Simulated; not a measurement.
An input:

```yaml
crystal:
  lattice:
    - [2.8364263199, 0.0, 0.0]
    - [0.0, 2.8364263199, 0.0]
    - [0.0, 0.0, 2.8364263199]
  atoms:
    - { symbol: Co, position: [0.0, 0.0, 0.0], spin: -1.742 }
    - { symbol: Co, position: [0.5, 0.5, 0.5], spin: -1.742 }
hamiltonian:
  xc: pbesol
  pseudopotentials:
    kind: paw
    paw:
      Co: "pseudopotentials/Co.paw"
basis:
  ecutwfc: 420
  fft_grid_basis: typed
kpoints:
  mp_grid: { grid: [13, 13, 13], shift: [0, 0, 0] }
magnetization:
  spin_polarized: true
scf:
  occupations: { method: fermi_dirac, width: 0.05 }
  lower_state_search: "off"
output:
  stress: true
```

Output

```
Warning: the record states the generating functional pbe (its physics header spells it `PBE`), which answers neither for hamiltonian.xc's functional nor for the pbesol family's — results may be inconsistent (PPs are generated against a specific XC)
Engine: dft, aarch64-unknown-linux-gnu
Pseudopotentials: kind: paw
Pseudopotential: Co, paw, valence charge 17, recommended cutoff 420 eV (normal) 
Functional definition: PBEsol
  exchange = pbesol_x
  correlation = pbesol_c
Crystal: 2 atoms, lattice volume = 22.820 Å³
Basis set: ecut = 420 eV, 461 PW (Γ)
Bands: 23, of which v1, the nominal top of the filled ones, is band 17 counted from 1 (16 counted from 0)
Symmetry: 96 space group operations
Space group: Im-3m (ITA 229), of the structure as read, at distance tolerance 2.8e-5 Å
Magnetic group: BNS 229.140 (UNI 1642), of the structure as read, at distance tolerance 2.8e-5 Å
k-points: 84 of 2197
Non-local potential: Co, projectors of the file, l = 0: 3, l = 1: 2, l = 2: 3, l = 3: 1
PAW form: soft (Blöchl's): semilocal exchange-correlation on the pseudo side does not see the compensation charge
PAW frozen core: Co, regenerated for the run's functional, and the local potential with it (the file was generated under x = pbe(κ = 0.804, μ = 0.2195149727645171), c = pbe(β = 0.06672455060314922))
PAW one-centre angular grid: Co, 590 points (default); XC on 64 Gauss nodes
Initial density: superposition of atomic densities (chi_scale 0.1, normalization cell)
Starting moments: Σ|m| = 3.484 μB on 2 of 2 sites
Initial wavefunctions: pseudopotential atomic-orbital guess
Functional: x = pbesol(κ = 0.804, μ = 0.12345679012345678), c = pbesol(β = 0.046)
iter 1 solved again at ethr=1.11e-3 eV; its pass at ethr=3.10e-3 eV (dr2=3.78e-1 eV) is discarded
SCF iter   1: F=—  HF=-10185.539403 eV  |F-HF|=—  |Δ(HF+E_count)|=         —  Δρ=7.29e-2 (↑7.29e-2 ↓1.76e-2)  dr2=3.78e-1  dr2_m=4.06e-1  M=-3.450 μB ∫|m|=3.504 μB  β_m=1.00  ethr=1.11e-3  ⟨swp⟩=1.0  Hψ=19619  notcnv=0
SCF iter   2: F=—  HF=-10185.487563 eV  |F-HF|=—  |Δ(HF+E_count)|=   5.18e-2  Δρ=2.18e-2 (↑2.18e-2 ↓6.57e-3)  dr2=6.16e-2  dr2_m=2.09e-2  M=-3.442 μB ∫|m|=3.618 μB  β_m=1.00  ethr=1.11e-3  ⟨swp⟩=2.1  Hψ=5609  notcnv=0
SCF iter   3: F=—  HF=-10185.540868 eV  |F-HF|=—  |Δ(HF+E_count)|=   5.33e-2  Δρ=7.28e-3 (↑7.28e-3 ↓4.83e-3)  dr2=5.96e-3  dr2_m=2.90e-3  M=-3.451 μB ∫|m|=3.666 μB  β_m=1.00  ethr=1.81e-4  ⟨swp⟩=2.0  Hψ=5301  notcnv=0  defer=10
SCF iter   4: F=—  HF=-10185.600198 eV  |F-HF|=—  |Δ(HF+E_count)|=   5.93e-2  Δρ=3.63e-3 (↑1.06e-3 ↓3.63e-3)  dr2=9.63e-4  dr2_m=9.29e-4  M=-3.466 μB ∫|m|=3.697 μB  β_m=1.00  ethr=1.75e-5  ⟨swp⟩=2.0  Hψ=7643  notcnv=0  defer=10
SCF iter   5: F=—  HF=-10185.639351 eV  |F-HF|=—  |Δ(HF+E_count)|=   3.92e-2  Δρ=3.18e-3 (↑1.04e-3 ↓3.18e-3)  dr2=7.12e-4  dr2_m=8.02e-4  M=-3.483 μB ∫|m|=3.723 μB  β_m=1.00  ethr=2.83e-6  ⟨swp⟩=2.0  Hψ=6596  notcnv=0  defer=10
SCF iter   6: F=—  HF=-10185.660701 eV  |F-HF|=—  |Δ(HF+E_count)|=   2.14e-2  Δρ=2.42e-3 (↑9.72e-4 ↓2.42e-3)  dr2=3.80e-4  dr2_m=5.06e-4  M=-3.497 μB ∫|m|=3.743 μB  β_m=1.00  ethr=2.09e-6  ⟨swp⟩=2.0  Hψ=6352  notcnv=0  defer=10
SCF iter   7: F=—  HF=-10185.673183 eV  |F-HF|=—  |Δ(HF+E_count)|=   1.25e-2  Δρ=2.26e-3 (↑3.96e-4 ↓2.26e-3)  dr2=7.03e-4  dr2_m=2.47e-4  M=-3.506 μB ∫|m|=3.757 μB  β_m=1.00  ethr=1.12e-6  ⟨swp⟩=2.0  Hψ=6724  notcnv=0  defer=10
SCF iter   8: F=—  HF=-10185.680016 eV  |F-HF|=—  |Δ(HF+E_count)|=   6.83e-3  Δρ=1.20e-3 (↑1.20e-3 ↓1.14e-3)  dr2=1.50e-5  dr2_m=2.68e-4  M=-3.517 μB ∫|m|=3.771 μB  β_m=1.00  ethr=1.12e-6  ⟨swp⟩=2.0  Hψ=6737  notcnv=0  defer=10
SCF iter   9: F=—  HF=-10185.683907 eV  |F-HF|=—  |Δ(HF+E_count)|=   3.89e-3  Δρ=6.85e-4 (↑6.44e-4 ↓6.85e-4)  dr2=3.88e-7  dr2_m=9.21e-5  M=-3.523 μB ∫|m|=3.780 μB  β_m=1.00  ethr=4.42e-8  ⟨swp⟩=2.0  Hψ=6879  notcnv=0  defer=10
SCF iter  10: F=—  HF=-10185.686331 eV  |F-HF|=—  |Δ(HF+E_count)|=   2.42e-3  Δρ=6.39e-4 (↑6.39e-4 ↓4.77e-4)  dr2=4.55e-6  dr2_m=6.38e-5  M=-3.528 μB ∫|m|=3.787 μB  β_m=0.30  ethr=2.94e-10  ⟨swp⟩=5.3  Hψ=15569  notcnv=0
Mixer restart at iter 10: flushing history
spin-set hold released at iteration 10 (site moments contracting): the magnetisation degrees of freedom join the quasi-Newton model from the next iteration; the mixer history was flushed
SCF iter  11: F=—  HF=-10185.687916 eV  |F-HF|=—  |Δ(HF+E_count)|=   1.58e-3  Δρ=8.24e-4 (↑8.24e-4 ↓7.28e-4)  dr2=3.17e-6  dr2_m=1.23e-4  M=-3.532 μB ∫|m|=3.792 μB  β_m=0.63  ethr=1.14e-9  ⟨swp⟩=3.0  Hψ=9440  notcnv=0  defer=10
SCF iter  12: F=—  HF=-10185.689722 eV  |F-HF|=—  |Δ(HF+E_count)|=   1.81e-3  Δρ=9.33e-4 (↑9.33e-4 ↓4.56e-4)  dr2=3.07e-5  dr2_m=9.98e-5  M=-3.545 μB ∫|m|=3.811 μB  β_m=0.82  ethr=1.14e-9  ⟨swp⟩=3.3  Hψ=9972  notcnv=0  defer=10
SCF iter  13: F=—  HF=-10185.689877 eV  |F-HF|=—  |Δ(HF+E_count)|=   1.55e-4  Δρ=1.24e-3 (↑1.24e-3 ↓1.08e-3)  dr2=6.51e-4  dr2_m=2.79e-6  M=-3.543 μB ∫|m|=3.811 μB  β_m=0.54  ethr=1.14e-9  ⟨swp⟩=3.6  Hψ=10404  notcnv=0  defer=10  recentre
SCF iter  14: F=—  HF=-10185.689735 eV  |F-HF|=—  |Δ(HF+E_count)|=   1.41e-4  Δρ=3.48e-5 (↑3.34e-5 ↓3.48e-5)  dr2=1.75e-8  dr2_m=2.30e-7  M=-3.546 μB ∫|m|=3.813 μB  β_m=0.77  ethr=1.14e-9  ⟨swp⟩=3.3  Hψ=10018  notcnv=0  defer=10
iter 15 met the thresholds in force, and the SCF goes on: an eigenvalue changes by 0.55 meV, over its tolerance of 0.50 meV (output.eigenvalues, Limitations)
SCF iter  15: F=-10185.689736 eV  HF=-10185.689736 eV  |F-HF|=7.77e-9  |Δ(HF+E_count)|=   1.37e-7  Δρ=1.11e-5 (↑1.01e-5 ↓1.11e-5)  dr2=2.71e-8  dr2_m=1.17e-8  M=-3.546 μB ∫|m|=3.813 μB  β_m=0.88  ethr=5.15e-11  ⟨swp⟩=3.9  Hψ=10825  notcnv=0
SCF iter  16: F=-10185.689736 eV  HF=-10185.689736 eV  |F-HF|=3.20e-10  |Δ(HF+E_count)|=   9.67e-9  Δρ=1.79e-6 (↑1.79e-6 ↓6.36e-7)  dr2=4.89e-10  dr2_m=1.41e-10  M=-3.546 μB ∫|m|=3.813 μB  ethr=5.15e-11  ⟨swp⟩=1.7  Hψ=11726  notcnv=0
SCF 1 converged in 16 iterations: F = -10185.689736 eV  dr2 = 4.89e-10
SCF converged after 16 iterations
an eigenvalue changed by more than its tolerance at an iteration that met the thresholds in force, so the SCF went on 1 time: the last check found none over its tolerance
Magnetization: -3.5462 μB (15.2269 up, 18.7731 down)
Absolute magnetization: 3.8135 μB (∫|ρ↑−ρ↓|, with the PAW one-centre terms)
Spin contamination: 0.0555 ħ² per cell (⟨S²⟩ above its minimum at these occupations)
Per-site moments (μB) at R_I (Å): [(-1.835316579918385, 1.0132721152109354), (-1.835316579918385, 1.0132721152109354)]
Free energy (F): -10185.689736 eV
Harris-Foulkes:  -10185.689736 eV  (|F-HF|=3.20e-10)
Internal energy: -10185.662995 eV  (E = F + TS)
E sigma→0 (E₀):  -10185.676365 eV
Entropy (-TS):   -0.026740 eV (-13.370 meV/atom)
Fermi energy:    17.769166 eV
--- Per-component energies (eV) ---
  E_band       = -526.746614
  E_kinetic    = 903.418030
  E_local      = -5804.385203  (includes V_loc(G=0)·N_el)
  E_nonlocal   = 912.128456
  E_hartree    = 2420.916896
  E_xc         = -314.068058
  E_vxc        = -407.099455  (∫ρ·V_xc dr)
  E_paw        = -2964.704300  (= ΣΔE_a)
  E_vpaw       = -972.644584  (= ΣTr[D̂ρ^β])
  E_aug_tail   = 0.000180  (compensation charges beyond the density's cutoff)
  E_ewald      = -5339.345836
  E_core_change = 0.376838  (= ΣΔE_core)
  E_smearing   = -0.026740  (= −TS)
  E_closure    = 0.000000  (closes the sum)
  Σ components = -10185.689736   (vs F -10185.689736, Δ=0.00e0)
--- Stress (GPa, compression-positive) ---
      -14.557220      -0.000000      -0.000000
       -0.000000     -14.557220       0.000000
       -0.000000       0.000000     -14.557220
  P = ⅓ Tr σ = -14.5572 GPa (-145.572 kbar)
```

Cost: the PBEsol equation of state behind this (2 atoms in its input) took 4.6 s of wall time on 2 threads of Arm Neoverse V2. The host was shared with other jobs. The program was a development build.
